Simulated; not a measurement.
Input

```yaml
crystal:
  lattice:
    - [0.0, 1.5500096599, 1.5500096599]
    - [1.5500096599, 0.0, 1.5500096599]
    - [1.5500096599, 1.5500096599, 0.0]
  atoms:
    - { symbol: Be, position: [0.0, 0.0, 0.0] }
hamiltonian:
  xc: rpbe
  pseudopotentials:
    kind: paw
    paw:
      Be: "pseudopotentials/Be.paw"
basis:
  ecutwfc: 420
  fft_grid_basis: typed
kpoints:
  mp_grid: { grid: [19, 19, 19], shift: [0, 0, 0] }
magnetization:
  spin_polarized: false
scf:
  occupations: { method: fermi_dirac, width: 0.1 }
  lower_state_search: "off"
output:
  stress: true
  write_density: true
  write_potential: true
  elf: true
  volumetric_format: npy
```

Output

```
Engine: dft, aarch64-unknown-linux-gnu
Pseudopotentials: kind: paw
Pseudopotential: Be, paw, valence charge 2, recommended cutoff 420 eV (normal) 
Functional definition: RPBE
  parameter kappa = 0.804
  parameter beta = 0.06672455060314922
  exchange = rpbe_x(kappa = kappa, mu = beta*pi^2/3)
  correlation = pbe_c(beta = beta)
Crystal: 1 atoms, lattice volume = 7.448 Å³
Basis set: ecut = 420 eV, 137 PW (Γ)
Bands: 5, of which v1, the nominal top of the filled ones, is band 1 counted from 1 (0 counted from 0)
Symmetry: 48 space group operations
Space group: Fm-3m (ITA 225), of the structure as read, at distance tolerance 2.0e-5 Å
k-points: 220 of 6859
Non-local potential: Be, projectors of the file, l = 0: 2, l = 1: 2, l = 2: 1
PAW form: soft (Blöchl's): semilocal exchange-correlation on the pseudo side does not see the compensation charge
PAW frozen core: Be, regenerated for the run's functional, and the local potential with it (the file was generated under x = pbe(κ = 0.804, μ = 0.2195149727645171), c = pbe(β = 0.06672455060314922))
PAW one-centre angular grid: Be, 110 points (default); XC on 64 Gauss nodes
Initial density: superposition of atomic densities (neutral atoms: chi_scale 0, normalization atom), corrected by the library's trained network
Initial wavefunctions: pseudopotential atomic-orbital guess
Functional: x = rpbe, c = pbe(β = 0.06672455060314922)
SCF iter   1: F=—  HF=-93.580007 eV  |F-HF|=—  |Δ(HF+E_count)|=         —  Δρ=2.15e-3  dr2=2.02e-4  ethr=1.77e-3  ⟨swp⟩=4.6  Hψ=10031  notcnv=0
SCF iter   2: F=—  HF=-93.580070 eV  |F-HF|=—  |Δ(HF+E_count)|=   6.32e-5  Δρ=1.06e-3  dr2=4.80e-5  ethr=1.01e-5  ⟨swp⟩=1.2  Hψ=2899  notcnv=0
SCF iter   3: F=—  HF=-93.580060 eV  |F-HF|=—  |Δ(HF+E_count)|=   1.08e-5  Δρ=1.79e-5  dr2=1.35e-8  ethr=2.40e-6  ⟨swp⟩=1.1  Hψ=1140  notcnv=0
iter 4 did not close the SCF: its close was put off for the readings that it lacked (scf_convergence_deferred on its scf_iter line)
SCF iter   4: F=-93.580060 eV  HF=-93.580060 eV  |F-HF|=2.15e-10  |Δ(HF+E_count)|=   3.57e-9  Δρ=2.91e-6  dr2=2.23e-10  ethr=6.73e-10  ⟨swp⟩=1.9  Hψ=1320  notcnv=0
iter 5 did not close the SCF: its close was put off for the readings that it lacked (scf_convergence_deferred on its scf_iter line)
SCF iter   5: F=-93.580060 eV  HF=-93.580060 eV  |F-HF|=1.99e-12  |Δ(HF+E_count)|=  2.17e-10  Δρ=2.74e-7  dr2=1.77e-12  ethr=1.11e-11  ⟨swp⟩=1.1  Hψ=1138  notcnv=0
SCF iter   6: F=-93.580060 eV  HF=-93.580060 eV  |F-HF|=1.42e-14  |Δ(HF+E_count)|=  1.90e-12  Δρ=1.00e-8  dr2=1.88e-15  ethr=1.00e-12  ⟨swp⟩=2.9  Hψ=3084  notcnv=0
SCF 1 converged in 6 iterations: F = -93.580060 eV  dr2 = 1.88e-15
SCF converged after 6 iterations
Free energy (F): -93.580060 eV
Harris-Foulkes:  -93.580060 eV  (|F-HF|=1.42e-14)
Internal energy: -93.577608 eV  (E = F + TS)
E sigma→0 (E₀):  -93.578834 eV
Entropy (-TS):   -0.002452 eV (-2.452 meV/atom)
Fermi energy:    9.355785 eV
--- Per-component energies (eV) ---
  E_band       = 7.168170
  E_kinetic    = 21.933585
  E_local      = 3.354472  (includes V_loc(G=0)·N_el)
  E_nonlocal   = 4.291506
  E_hartree    = 0.027781
  E_xc         = -20.103787
  E_vxc        = -21.159947  (∫ρ·V_xc dr)
  E_paw        = -60.481164  (= ΣΔE_a)
  E_vpaw       = -1.307007  (= ΣTr[D̂ρ^β])
  E_aug_tail   = -0.000001  (compensation charges beyond the density's cutoff)
  E_ewald      = -42.593534
  E_core_change = -0.006466  (= ΣΔE_core)
  E_smearing   = -0.002452  (= −TS)
  E_closure    = 0.000000  (closes the sum)
  Σ components = -93.580060   (vs F -93.580060, Δ=0.00e0)
--- Stress (GPa, compression-positive) ---
       10.993403       0.000000      -0.000000
        0.000000      10.993403       0.000000
        0.000000       0.000000      10.993403
  P = ⅓ Tr σ = 10.9934 GPa (109.934 kbar)
--- Band table (eV; the first three rows and the last of 220) ---
  k-point 0: bands = ["-2.9433", "29.8703", "29.8703", "29.8703", "39.3847"]
  k-point 1: bands = ["-2.8492", "29.0502", "29.6932", "29.6932", "38.2589"]
  k-point 2: bands = ["-2.5665", "26.8973", "29.2480", "29.2480", "37.6174"]
  k-point 219: bands = ["9.9776", "10.1988", "13.0616", "20.3229", "35.6842"]
```

The RPBE equation of state behind this took 0.74 s of wall time on 2 threads of Arm Neoverse V1. The host was shared, and the program was a development build.
